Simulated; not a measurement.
# TiBr₂, one cell by several methods

```
CELL_PARAMETERS angstrom
0.00000 3.28931 3.28931
3.28931 0.00000 3.28931
3.28931 3.28931 0.00000
ATOMIC_POSITIONS crystal
Ti 0.00000 0.00000 0.00000
Br 0.25000 0.25000 0.25000
Br 0.75000 0.75000 0.75000
```

Atom numbers follow the list: Ti1, Br2, Br3.

Conventional cell: a = 6.579 Å, b = 6.579 Å, c = 6.579 Å, α = 90.00°, β = 90.00°, γ = 90.00°. Around Ti (atom 1) lie 8 Br at 2.85 Å. Br (atom 2) is surrounded by 4 Ti at 2.85 Å.

The cell was built from the fluorite type and relaxed in the same program, and has space group Fm-3m; it needn't be a known or the stable phase.

Methods: DFT, PBE, PAW with the program's default frozen-core files, scalar-relativistic; DFT, PBE, all-electron PAW with datasets made for the crystal, scalar-relativistic; DFT, PBE, all-electron LAPW, scalar-relativistic.

For PAW: a Γ-centred 12×12×12 k mesh, Fermi–Dirac smearing of 0.05 eV, cutoff 420 eV, no spin polarisation. The crystal-made all-electron datasets (AE datasets) take a cutoff of 200 eV at this cell. LAPW targets a basis error of 0.5 meV/atom. The runs share mesh, smearing and spin set-up. Plane-wave (PAW) pressures include the program's estimate of the Pulay term.

Stress and pressure are positive in compression.

Levels count from the Fermi level.

| quantity | PAW | AE datasets | LAPW |
| --- | --- | --- | --- |
| pressure (GPa) | 0.00 | 0.00 | 0.00 |
| highest filled level at L (eV) | -0.049 | -0.049 | -0.049 |
| lowest empty level at L (eV) | 0.497 | 0.497 | 0.497 |
| highest filled level at W (eV) | -2.447 | -2.448 | -2.448 |
| lowest empty level at W (eV) | 0.053 | 0.053 | 0.053 |
| highest filled level at X (eV) | -0.472 | -0.471 | -0.471 |
| lowest empty level at X (eV) | 0.191 | 0.191 | 0.191 |

Cost: 3 timed runs behind this (inputs of 3 atoms) took 20 to 65 s of wall time each, on one thread (processor not recorded). The program was a development build.
